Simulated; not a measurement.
# EuF2 (fluorite): zero-pressure volume and bulk modulus with revPBE

One table from this session's results is given with a row withheld; the runs are named, their logs left out.

Method: DFT revPBE with U = 6 eV on Eu 4f, scalar-relativistic, plane waves, PAW.

2 further runs of the same task are left out: 2 set aside as unsound or not needed.

## The starting structure

It takes space group Fm-3m (No. 225, cubic). Conventional cell: a = 5.796 Å, b = 5.796 Å, c = 5.796 Å, α = 90.00°, β = 90.00°, γ = 90.00°. Around Eu (site symmetry m-3m) lie 8 F at 2.51 Å. Around F (site symmetry -43m) lie 4 Eu at 2.51 Å.

Structure file:

```xyz
3
Lattice="0.0000 2.8980 2.8980 2.8980 0.0000 2.8980 2.8980 2.8980 0.0000" Properties=species:S:1:pos:R:3 pbc="T T T"
Eu    0.0000    0.0000    0.0000
F     1.4490    1.4490    1.4490
F     4.3470    4.3470    4.3470
```

At PBE+U (U_eff = 6 eV on Eu 4f), an earlier run found 4.24 GPa for this cell of 16.226 Å³/atom (8×8×8 mesh), mesh gap 2.52 eV, moments in the atoms' spheres Eu 6.77 μB. The cell is compressed at this level.

Set-up of the first run:

File input.yaml:

```yaml
crystal:
  lattice:
    - [0.0, 2.897999016, 2.897999016]
    - [2.897999016, 0.0, 2.897999016]
    - [2.897999016, 2.897999016, 0.0]
  atoms:
    - { symbol: Eu, position: [0.0, 0.0, 0.0], spin: 7.44 }
    - { symbol: F, position: [0.25, 0.25, 0.25] }
    - { symbol: F, position: [0.75, 0.75, 0.75] }
basis:
  ecutwfc: 420
  ecutrho_ratio: 4
kpoints:
  mp_grid: { grid: [8, 8, 8] }
hamiltonian:
  xc: revpbe
  hubbard: { sites: [{ species: Eu, l: f, u_eff: 6.0 }] }
scf:
  occupations: { method: gaussian, width: 0.05 }
  lower_state_search: "off"
output:
  forces: true
  stress: true
  eigenvalues: true
  populations: true
  hubbard: { sites: [{ species: Eu, l: f }] }
magnetization:
  spin_polarized: true
checkpoint:
  read: start.run
  write: ck
  compress: false
  write_wavefunctions: false
  write_every: 100000
```

start.run holds the state of a PBE+U run on this cell.

Run with:

```bash
> dft run input.yaml --threads 4 --pin off --max-ram 6144MiB --backend cpu --events-out ev --progress --plain --runs-dir out
```

Steps of the session up to this table: At the given cell; Stepping to 16.997 Å³/atom; Stepping to 17.924 Å³/atom; Volume × 0.98 of the new zero; Volume × 1.02 of the new zero; Volume × 0.96 of the new zero; Volume × 1.04 of the new zero.

One of the session's tables, all rows but one given; the rest of the session is left out.

It belongs to the step «Energy and pressure against volume». 

```
volume (Å³/atom)  energy (meV/atom)  pressure (GPa)
          17.207               5.44            2.54
          17.566               1.27            1.19
          17.924               0.00           -0.01
          18.283                  ?               ?
          18.641               4.75           -2.05
```

Q: Estimate the row for volume (Å³/atom) = 18.283 from the others.

Worked estimate for «energy (meV/atom)». A straight line through the neighbours (17.924, 0.00) and (18.641, 4.75) gives 0.00 + (4.75 − 0.00) × (18.283 − 17.924) / (18.641 − 17.924) = 2.38; a parabola fitted to 3 rows on both sides gives 1.16.

As computed: energy (meV/atom): 1.22; pressure (GPa): -1.09. In «energy (meV/atom)» the line misses by +1.16 and the parabola by -0.06.

Limits of these values: Warnings in the runs' records: stability check not made.

Run times: 8 of the runs behind this (inputs of 3 atoms) needed 1.2 to 2.4 s of wall time each (median 2.3 s), on 4 threads of Arm Neoverse V2. The hosts were shared with other jobs. The program was a development build.
